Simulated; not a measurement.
## Structure search for Cd₃S₂

The calculation used an electronic-structure code, DFT PBE, scalar-relativistic, plane waves, PAW. All cells share a 420 eV cutoff and Γ-centred k meshes spaced at most about 0.3 Å⁻¹ (about 0.25 or finer for metals, 2π included). No spin polarisation.

The zero of energy is the elements' standard structures at the same level; no fitted shifts are applied.

All energies are static (0 K, no zero-point motion). The comparison covers the computed candidates alone. Weakly bound directions are ill-defined at this level, which has no dispersion term (P-3m1), and this can change margins and order among such cells. Kohn–Sham gaps at this level usually fall short of measured ones. The reference form of S is held partly by dispersion forces, which this level lacks.

Invented guesses were relaxed alike, and ends that match in structure were merged. ΔE counts from the first row. Coordination counts S atoms around Cd (those within 1.25 times the shortest such distance or 1.15 times the sum of covalent radii; a plus sign parts nearer from farther groups; the shortest distance is added where it is long for a bond; a slash parts the counts of unlike sites). The ends were matched against large subsets of the Crystallography Open Database and the Materials Project, so a missing match doesn't prove that a structure is unreported.

```
#         reached from  type and space group  atoms  Å³/atom         coordination  ΔE (meV/atom)  gap on mesh (eV)  in databases
1  In3Ni2 type (P-3m1)       P-3m1 (No. 164)      5     32.1  Cd 3+1/6 from 4.2 Å              0              0.26      no match
2          random cell      P6/mmm (No. 191)      5     28.6      Cd 4 from 3.2 Å            336              0.00      no match
3   Br2Cl3 type (R-3m)        R-3m (No. 166)      5     30.9                 Cd 2            363              0.00      no match
4          random cell       Pm-3m (No. 221)      5     26.9                 Cd 2            525              0.00      no match
```

The lowest: Space group P-3m1 (No. 164), trigonal, a = 4.323 Å, c = 9.930 Å. Cd on a site of symmetry -3m is surrounded by 6 S at 4.18 Å and 12 Cd at 4.32–4.51 Å (long contacts); Cd on a site of symmetry 3m is surrounded by 3 S at 2.53 Å, 1 S at 2.82 Å, 3 Cd at 3.48 Å and 9 Cd at 4.32–4.51 Å; around S lie 3 Cd at 2.53 Å, 1 Cd at 2.82 Å, 3 S at 4.07 Å and 3 Cd at 4.18 Å. Its energy over the elements is −0.303 eV/atom. Whether it is stable depends on the other phases of the system, which aren't compared here. An observed structure of this formula, if there is one, may be missing.

```cif
data_structure
_symmetry_space_group_name_H-M 'P-3m1'
_symmetry_Int_Tables_number 164
_cell_length_a 4.3231
_cell_length_b 4.3231
_cell_length_c 9.9296
_cell_angle_alpha 90.000
_cell_angle_beta 90.000
_cell_angle_gamma 120.000
_cell_volume 160.71
loop_
_atom_site_label
_atom_site_type_symbol
_atom_site_symmetry_multiplicity
_atom_site_Wyckoff_symbol
_atom_site_fract_x
_atom_site_fract_y
_atom_site_fract_z
_atom_site_occupancy
Cd1 Cd 1 a 0.00000 0.00000 0.00000 1
Cd2 Cd 2 d 0.33333 0.66667 0.62180 1
S1 S 2 d 0.33333 0.66667 0.33788 1
```

The second: Space group P6/mmm (No. 191), hexagonal, a = 5.631 Å, c = 5.215 Å. Cd is surrounded by 4 Cd at 2.82 Å and 4 S at 3.22 Å; S has 1 S at 2.09 Å, 1 S at 3.12 Å and 6 Cd at 3.22 Å. Counting S atoms around Cd, the first has Cd 3+1/6 from 4.2 Å and the second has Cd 4 from 3.2 Å. The second holds S–S pairs (shortest 2.09 Å); in the first the shortest S–S distance is 4.07 Å. Cells relaxed within their symmetry can be saddle points.

Space group P6/mmm (No. 191). a = 5.631 Å, b = 5.631 Å, c = 5.215 Å, α = 90.00°, β = 90.00°, γ = 120.00°
```tsv
atom	site	symmetry	x	y	z
Cd	3f	mmm	0.5000	0.0000	0.0000
S	2e	6mm	0.0000	0.0000	0.2995
```

Some types were kept out of the candidates beforehand, so the set may lack a known form.
